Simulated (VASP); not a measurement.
# SrO: hybrid whose share of exact exchange follows its own dielectric constant

SrO, Fm-3m (no. 225), 2 atoms in the cell. PBE-EpsX, share of exact exchange made self-consistent with the dielectric constant; PAW potentials Sr_sv, O (PBE set).

Cycles of the dielectric constant: 3.

## Input

INCAR.step1:
```
  ALGO = Normal
  EDIFF = 1E-8
  ENCUT = 450
  GGA = PE
  GGA_COMPAT = False
  ISIF = 2
  ISMEAR = 0
  KPAR = 4
  LASPH = True
  LCALCEPS = True
  LCHARG = False
  LREAL = False
  LWAVE = True
  NELM = 150
  PREC = Accurate
  SIGMA = 0.02
```

INCAR.step2, as INCAR.step1 but for:
```
- EDIFF = 1E-8
+ AEXX = 0.2664
+ EDIFF = 1E-7
+ HFRCUT = -1
+ ISTART = 1
+ LHFCALC = True
+ NKRED = 2
+ PRECFOCK = Fast
```

INCAR.step3, as INCAR.step2 but for:
```
- AEXX = 0.2664
+ AEXX = 0.3019
```

INCAR.step4 changes the same tag again: AEXX = 0.3059.

INCAR.step5, as INCAR.step4 but for:
```
- AEXX = 0.3059
- EDIFF = 1E-7
- LCALCEPS = True
- LWAVE = True
- NKRED = 2
+ AEXX = 0.3064
+ EDIFF = 1E-6
+ LWAVE = False
```

KPOINTS:
```
k-points
0
Gamma
  4 4 4
```

KPOINTS_OPT:
```
path GXWKGLUWLK,UX
5
line-mode
reciprocal
 0.0000000000  0.0000000000  0.0000000000  G
 0.5000000000  0.0000000000  0.5000000000  X

 0.5000000000  0.0000000000  0.5000000000  X
 0.5000000000  0.2500000000  0.7500000000  W

 0.5000000000  0.2500000000  0.7500000000  W
 0.3750000000  0.3750000000  0.7500000000  K

 0.3750000000  0.3750000000  0.7500000000  K
 0.0000000000  0.0000000000  0.0000000000  G

 0.0000000000  0.0000000000  0.0000000000  G
 0.5000000000  0.5000000000  0.5000000000  L

 0.5000000000  0.5000000000  0.5000000000  L
 0.6250000000  0.2500000000  0.6250000000  U

 0.6250000000  0.2500000000  0.6250000000  U
 0.5000000000  0.2500000000  0.7500000000  W

 0.5000000000  0.2500000000  0.7500000000  W
 0.5000000000  0.5000000000  0.5000000000  L

 0.5000000000  0.5000000000  0.5000000000  L
 0.3750000000  0.3750000000  0.7500000000  K

 0.6250000000  0.2500000000  0.6250000000  U
 0.5000000000  0.0000000000  0.5000000000  X
```

POSCAR:
```
SrO
1.0
    0.0000000000      2.5663000000      2.5663000000
    2.5663000000      0.0000000000      2.5663000000
    2.5663000000      2.5663000000      0.0000000000
Sr O
1 1
Direct
    0.5000000000      0.5000000000      0.5000000000
    0.0000000000      0.0000000000      0.0000000000
```

Commands (each step's output is kept before the next begins):
```
cat potpaw_PBE.64/Sr_sv/POTCAR potpaw_PBE.64/O/POTCAR > POTCAR
cp INCAR.step1 INCAR
mpirun -np 4 vasp_std > vasp.out
cp INCAR.step2 INCAR
mpirun -np 4 vasp_std > vasp.out
cp INCAR.step3 INCAR
mpirun -np 4 vasp_std > vasp.out
cp INCAR.step4 INCAR
mpirun -np 4 vasp_std > vasp.out
cp INCAR.step5 INCAR
mpirun -np 4 vasp_std > vasp.out
```

## Result

- Gap, path and mesh (eV): 5.99
- Direct gap, path and mesh (eV): 6.10
- Share of exact exchange (from 1/ε∞): 0.306

Cycles:

| Step | Dielectric constant | Exact exchange | Gap on the mesh (eV) |
|---|---|---|---|
| 0 | 3.75 | - | 3.26 |
| 1 | 3.31 | 0.266 | 5.73 |
| 2 | 3.27 | 0.302 | 6.07 |
| 3 | 3.26 | 0.306 | 6.10 |

Limits: Unscreened exchange converges slowly with the k mesh, and this mesh is modest; the dielectric constant comes from finite fields on this mesh and isn't converged with it; the cycles sample the exchange on half the mesh in each direction and the last run on all of it, so only the last gap is the result.

VASP 6.6.1 took 376 s on 4 cores (Intel Xeon 6975P-C (Granite Rapids)), a shared host.
